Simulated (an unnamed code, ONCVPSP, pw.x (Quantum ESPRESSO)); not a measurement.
**Equation-of-state test of one ONCV potential (Ge)**

```
Element                 : Ge (Z = 32)
Generator               : ONCVPSP 4.0.1.1 (patched build)
Type                    : optimised norm-conserving Vanderbilt (ONCV)
Functional              : PBEsol
Relativity              : scalar-relativistic
Frozen core             : [Ar] 3d10
Valence charge          : 4
Reference configuration : 4s2 4p2
Partial waves           : 4s: rc 1.70 bohr, ncon 4, nbas 8, qcut 3.7 1/bohr, 2 projectors, debl 2.4 Ha; 4p: rc 2.40 bohr, ncon 4, nbas 8, qcut 3.6 1/bohr, 1 projector; d scattering state at 0.23 Ha: rc 2.50 bohr, ncon 4, nbas 8, qcut 2.9 1/bohr, 2 projectors, debl 2 Ha
Local potential         : polynomial inside 1.40 bohr (lpopt 5, dvloc0 6 Ha)
Core correction         : Teter function, fcfact 2.75, rcfact 1.65
```

Atomic tests: cutoffs needed: 14 Ha and 52 Ha (the cutoffs (Ha) at which the residual kinetic energy of the hardest occupied pseudo-wave falls to 1 and 0.1 mHa per electron); ghost test: no bound ghost flagged; GHOST(+) flagged for s at 186.4 eV; largest excitation error: -707 meV (all-electron minus pseudo) for 4s1 4p0, out of 4 test configurations.

Crystal test: diamond Ge in pw.x 7.5, no spin, 8³ k-points, Fermi–Dirac smearing 0.01 Ry, cutoffs 120/480 Ry. The reference is all-electron LAPW (unnamed code) with the same functional, mesh and smearing; V0 and B0 come from Birch–Murnaghan fits to the pressures at five volumes. Errors are pseudo minus all-electron; Δ is the rms difference of the E(V) curves that follow from these fits, minima aligned, over ±6 % about the mean V0. Mesh and smearing are coarse, so the numbers serve the comparison and aren't converged zero-temperature values; the lattice is a test structure that the element need not adopt.

| V (Å³/atom) | P all-electron (GPa) | P pseudo (GPa) |
| --- | --- | --- |
| 21.728 | 3.83 | 4.62 |
| 22.300 | 1.79 | 2.44 |
| 22.872 | 0.03 | 0.56 |
| 23.444 | -1.49 | -1.10 |
| 24.016 | -2.83 | -2.54 |

All-electron: a0 = 5.678 Å (V0 = 22.88 Å³/atom), B0 = 65.5 GPa.

Pseudopotential: mean pressure error (GPa): +0.53; a0 (Å): 5.692; a0 error (%): +0.25; B0 error (%): +4.2; Δ (meV/atom): 2.6. The largest radius (2.50 bohr) exceeds half the bond length (2.32 bohr), so the spheres overlap, which is one possible source of error among others.

**Question.** At the middle volume, how do free energy and pressure move when the wave cutoff is lowered (ecutrho kept at four times it)?

**Answer.**

| cutoff (Ry) | shift of F (meV/atom) | shift of P (GPa) |
| --- | --- | --- |
| 54 | +22.5 | -0.17 |
| 72 | +12.1 | +0.03 |
| 96 | +7.1 | -0.14 |

The run at the middle volume (29 k-points, 7 iterations) took about 25 s on one core of a shared host (Intel(R) Xeon(R) 6975P-C, 192 threads, 378 GiB, load 93).
